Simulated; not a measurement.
CCl as a chair-type functionalised monolayer was relaxed with 5 functionals, cell and atoms free, the symmetry of the start kept (meshes: PBE 12×12×1, r2SCAN 12×12×1, PBEsol 12×12×1, LDA 12×12×1, HSE06 6×6×1). Values at 0 K without nuclear motion; spin polarisation is off, and the phase may be a hypothetical one.

The PBEsol result:
```
C Cl
1.0
     2.87140    0.00000    0.00000
    -1.43570    2.48670    0.00000
     0.00000    0.00000   31.71373
C Cl
2 2
Direct
  0.33333 0.66667 0.32321
  0.66667 0.33333 0.30743
  0.33333 0.66667 0.37824
  0.66667 0.33333 0.25240
```
The sheet repeats along a and b alone.

The sheet's in-plane cell has a = 2.871 Å, b = 2.871 Å (γ = 120.0°), and its outermost atoms lie 3.99 Å apart along the normal. Around C lie 3 C at 1.73 Å and 1 Cl at 1.75 Å; around Cl lie 1 C at 1.75 Å.

Q: How does the cell change with PBE?

A: a = 2.912 Å; the area differs by +2.9 % from PBEsol's. C has 1 Cl at 1.75 Å and 3 C at 1.76 Å; Cl has 1 C at 1.75 Å.

Q: How does the cell change with LDA?

A: a = 2.843 Å; the area differs by -2.0 % from PBEsol's. Around C lie 3 C at 1.71 Å and 1 Cl at 1.74 Å; around Cl lie 1 C at 1.74 Å.

Q: Held at the r2SCAN cell, what mean stress do LDA and PBE find, and does its sign point to their own minimum?

A: Yes. LDA -5.04 N/m, and its relaxed area is -4.2 % from r2SCAN's; PBE +0.58 N/m, and its relaxed area is +0.5 % from r2SCAN's. Compression counts positive, so a positive stress asks for a larger cell.

Wall-clock times with 4 atoms in the input: LDA single point, 1.7 s; PBE band structure, 2.9 s; PBEsol relaxation, 5.5 s; LDA relaxation, 8.8 s; PBE relaxation, 11 s; r2SCAN relaxation, 19 s; HSE06 relaxation, 2.2 min. They ran on 4 threads of Arm Neoverse V1. This isn't a like-for-like benchmark. The hosts were shared, and the program was a development build.
